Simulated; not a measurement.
# Two states of ScCrSe

```yaml
crystal:
  lattice:
    - [3.46631, 0.00275, 0.00189]
    - [1.73077, -3.00403, 0.00900]
    - [0.00654, -0.03213, 11.95490]
  atoms:
    - { symbol: Sc, position: [0.41181, 0.28692, 0.09456] }
    - { symbol: Sc, position: [0.71186, 0.64367, 0.28221] }
    - { symbol: Se, position: [0.52253, 0.68220, 0.62406] }
    - { symbol: Se, position: [0.87142, 0.00834, 0.90989] }
    - { symbol: Cr, position: [0.18615, 0.36652, 0.47599] }
    - { symbol: Cr, position: [0.18774, 0.35728, 0.76341] }
```

Single point with PBE, with U = 7.74 eV and J = 0.94 eV on Cr d (all-electron-ortho-atomic projectors). Cutoff 420 eV, PAW datasets, 6×6×2 (shifted by 0, 0, 0.5 steps) k mesh, cold filling (width 0.0223 eV).

State A: Sc2 up, Se3 up, Cr5 down, Cr6 down (collinear spin). State B: Cr5 up, Cr6 down (collinear spin).

Problem. Which state is lower, and how do they differ?

Solution. State A is lower by 43.6 meV an atom at zero smearing.

```json
{"state": "A", "free energy (meV/atom)": "0.0", "largest moment in a small sphere (μB)": "4.02", "net moment (μB/cell)": "7.03", "gap on mesh (eV)": "metal", "pressure (GPa)": "7.6", "largest force (eV/Å)": "1.86"}
{"state": "B", "free energy (meV/atom)": "43.7", "largest moment in a small sphere (μB)": "4.07", "net moment (μB/cell)": "0.25", "gap on mesh (eV)": "metal", "pressure (GPa)": "7.9", "largest force (eV/Å)": "1.87"}
```

Origin: two films stacked, so it need not be a known compound. Caveats: the k mesh is coarse if the cell is a metal; atoms or cell far from equilibrium.

Time and hardware: two timed runs behind this (inputs of 6 atoms) needed 1.7 min of wall time each, on one thread (processor not recorded). The program was a development build.
